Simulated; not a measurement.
This run works on a generated trial structure, not on a known crystal.

Input and command of a plane-wave DFT calculation:

```yaml
crystal:
  lattice:
    - [5.6378890849, -0.0354773979, -0.0733487097]
    - [-0.0354773979, 5.6843613917, -0.0228604834]
    - [-2.8673153233, -2.8450462403, 5.3602246958]
  atoms:
    - { symbol: Cd, position: [0.1070740549, 0.5310353438, 0.7122804833] }
    - { symbol: Cd, position: [0.611671154, 0.1368895265, 0.726436839] }
    - { symbol: Cd, position: [0.4301098145, 0.4904363701, 0.3454838462] }
    - { symbol: Cd, position: [0.7902570651, 0.836171688, 0.2059135105] }
    - { symbol: Te, position: [0.0205238732, 0.9753680851, 0.0224770852] }
    - { symbol: O, position: [0.4975578801, 0.505032429, -0.0244312511] }
    - { symbol: O, position: [0.2692027018, 0.7678697198, 0.4832865742] }
    - { symbol: O, position: [0.7736034565, 0.2571968377, 0.5285529127] }
basis:
  ecutwfc: 420
kpoints:
  mp_grid: { grid: [4, 4, 4] }
hamiltonian:
  xc: pbe
scf:
  occupations: { method: gaussian, width: 0.2 }
  lower_state_search: "off"
output:
  forces: true
  stress: true
  eigenvalues: true
relax:
  adjacent_minimum: "off"
  f_tol: 0.025
  max_steps: 60
  cell: { stress_tol: 0.25 }
```

```bash
dft run input.yaml --threads 1 --pin off --max-ram 2560MiB --backend cpu --events-out ev --progress --plain --runs-dir out
```

Processor: Intel(R) Xeon(R) Processor @ 2.50GHz (Skylake/Cascade Lake), 1 thread, on a host shared with other jobs.

Estimate time, memory and problem size.

About 9 min, peak memory 0.63 GiB. It solves 69 bands at 36 k points (after reduction by symmetry) with about 3193 plane waves (on the last cell), in 64 SCF iterations over 8 ionic steps.
